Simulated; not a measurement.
## Structures of Mo$_{2}$As$_{3}$: which is lowest?

Plane-wave DFT with scalar-relativistic PAW potentials, cutoff 420 eV, Γ-centred meshes chosen by cell and gap, Gaussian smearing with energies taken to zero width. Every cell was relaxed (cell and atoms) in a run of its own, within the symmetry of its start. Functional: PBE.

Relaxed structures (starts from databases or built by putting these elements on another compound's sites):
A. P-3m1, 5 atoms in the computed cell, a = 4.401 Å, c = 5.286 Å; sites (symmetry × multiplicity) Mo 3m. × 2, As -3m. × 1 + 3m. × 2; start: built
B. Pn-3m, 10 atoms in the computed cell, a = 5.953 Å; sites (symmetry × multiplicity) Mo .-3m × 4, As -42.m × 6; start: built

Problem. Rank them by energy. Could pressure change the order?

Solution.
```tsv
structure	group	E − E(lowest) (meV/atom)	V (Å³/atom)	gap on mesh (eV)
A	P-3m1	0.0	17.74	0.00
B	Pn-3m	514	21.09	0.00
```

A is lowest, 514 meV/atom under B. The lowest is also the densest of these, so pressure wouldn't bring one of the others in at first order. Other structures may lie lower than all of these, and vibrations aren't counted.

Of two timed runs behind this (PBE cell relaxation; inputs of 5 to 10 atoms), the shorter took 96 s of wall time and the longer 1.8 min, on one thread of Arm Neoverse V2. Launch command: `dft run input.yaml --threads 1 --pin off --max-ram 2560MiB --backend cpu --events-out ev --progress --plain --runs-dir out`. The hosts were shared, and the program was a development build.
